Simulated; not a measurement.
Crystal: TePd.

```xyz
2
Lattice="4.0348 0.0000 0.0000 -2.0174 3.4942 0.0000 0.0000 0.0000 3.9377" Properties=species:S:1:pos:R:3 pbc="T T T"
Pd    0.0000    0.0000    0.0000
Te    2.0174    1.1647    1.9689
```

Measurements of this composition are mostly on another form, of space group No. 194.

| Quantity | Value |
| --- | --- |
| Program | unnamed code |
| Task | relaxation of cell and atoms |
| Functional | r2SCAN |
| Dispersion | D3(BJ)-ATM |
| Potentials or basis | built-in PAW |
| Cutoff | 500 eV (not typed: the program's choice for these potentials) |
| k mesh | 8 × 8 × 7 |
| Occupations | fermi-dirac, width 0.05 eV |
| Spin | no spin polarisation |

At the start: volume 27.76 Å³/atom.

How do energy, volume and symmetry change on relaxing?

It ends after 10 steps and the volume is 22.32 Å³/atom (-19.6 %); space group P-6m2 (No. 187, to 0.05 Å).

The path:
```csv
step,energy change (eV),largest force (eV/Å),volume (Å³)
1,0.0000,0.0000,55.52
2,-0.4511,0.0000,49.29
3,-0.6445,0.0000,44.36
4,-0.6743,0.0000,43.59
5,-0.7074,0.0000,44.03
6,-0.7105,0.0000,44.80
7,-0.7108,0.0000,44.65
8,-0.7078,0.0000,44.65
9,-0.7078,0.0000,44.64
10,-0.7078,0.0000,44.64
```

Final structure:
```xyz
2
Lattice="4.0516 0.0000 0.0000 -2.0258 3.5087 0.0000 0.0000 0.0000 3.1402" Properties=species:S:1:pos:R:3 pbc="T T T"
Pd    0.0000    0.0000    0.0000
Te    2.0258    1.1696    1.5701
```

Caveat: the volume moved by over 15 %; the plane-wave basis is chosen anew once the cell has moved, so the energies of steps on either side of that aren't comparable; pairwise dispersion overbinds metals, which lowers pressure and volume; the PAW data sets come from PBE, with cores solved anew for the run's functional, which leaves a small shift of forces and pressure.

Run time: the run behind this (2 atoms in its input) took 86 s of wall time on 2 threads of Arm Neoverse V1, with a peak memory of 0.46 GiB. The command was `dft run input.yaml --threads 2 --pin off --max-ram 5632MiB --backend cpu --events-out ev --progress --plain --runs-dir out`. The host was shared, so the time is rough. The program was a development build.
